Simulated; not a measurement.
A crystal relaxed with r2SCAN in a PAW code has space group Cm (No. 8) and a = 11.019 Å, b = 3.936 Å, c = 7.640 Å, β = 110.7°.

| atom | site | x | y | z |
| --- | --- | --- | --- | --- |
| Zr | 2a | 0.9741 | 0.0000 | 0.9842 |
| Zr | 2a | 0.7581 | 0.5000 | 0.3684 |
| O | 2a | 0.9637 | 0.5000 | 0.4737 |
| O | 2a | 0.7271 | 0.5000 | 0.0938 |
| O | 2a | 0.5536 | 0.5000 | 0.2664 |
| O | 2a | 0.8054 | 0.0000 | 0.4189 |
| Zr | 2a | 0.5116 | 0.5000 | 0.5087 |
| Xx | 2a | 0.7402 | 0.5000 | 0.8736 |
| O | 2a | 0.9125 | 0.5000 | 0.9508 |
| O | 2a | 0.7158 | 0.5000 | 0.6307 |
| O | 2a | 0.5655 | 0.5000 | 0.7940 |
| O | 2a | 0.7725 | 0.0000 | 0.8867 |

With r2SCAN the valence top lies at k = (0.240, -1/4, -1/2) and the conduction bottom at Γ, 3.87 eV higher; the smallest vertical gap, at L₂, is 4.05 eV. The HSE06 gap is indirect, 4.97 eV (k = (0.240, -1/4, -1/2) to Γ), below the direct gap of 5.19 eV at L₂. The PBE gap is indirect, 3.37 eV (D₂–A (0.07 of the way from D₂) to Γ), below the direct gap of 3.59 eV at L₂. Meshes: r2SCAN 8×8×4, HSE06 4×4×2, PBE 8×8×4. r2SCAN's ε∞ is 3.9, 4.0 and 3.9 along x, y and z.

Problem. Which element is Xx?
A. Ge
B. C
C. Si
D. Pb

Solution. C. Xx is Si: a 12-atom cell of Zr3SiO8 built on the anatase structure (relaxed group Cm). Around Zr lie 5 O at 2.02–2.08 Å; around Zr lie 6 O at 2.00–2.21 Å; around O lie 3 Zr at 2.03–2.12 Å; around O lie 1 Si at 1.74 Å and 1 Zr at 2.00 Å; around O lie 3 Zr at 2.02–2.11 Å; around O lie 3 Zr at 2.04–2.13 Å; around Zr lie 6 O at 2.03–2.13 Å; around Si lie 6 O at 1.74–2.00 Å (further sites aren't listed).

These are computed values for a spin-unpolarised cell that may be hypothetical; none is a measurement.

Where an edge lies off the special points, it is a point of the mesh or the k point where a search put PBE's edge or least direct gap, reused for the other functionals, whose own edges may lie a little apart.

Coordinates of k points refer to the reciprocal vectors of the primitive cell of the runs.

The meshes of the hybrids are coarse, so their gaps aren't converged to the digits shown.

For a response run the program warns that the ground state's bands aren't all converged, so ε∞ carries an extra error.

Time and hardware: 7 timed runs behind this (inputs of 12 atoms) took 4.2 to 81 s of wall time each (median 33 s), on one NVIDIA H100 GPU, with 2 threads of AMD EPYC 7R13 (Zen 3). For example: PBE band structure, 4.2 s; r2SCAN single point, 10 s; r2SCAN relaxation, 19 s; PBE relaxation, 33 s; HSE06 single point, 47 s. Each time covers all that its run computed. The hosts were shared, and the program was a development build.
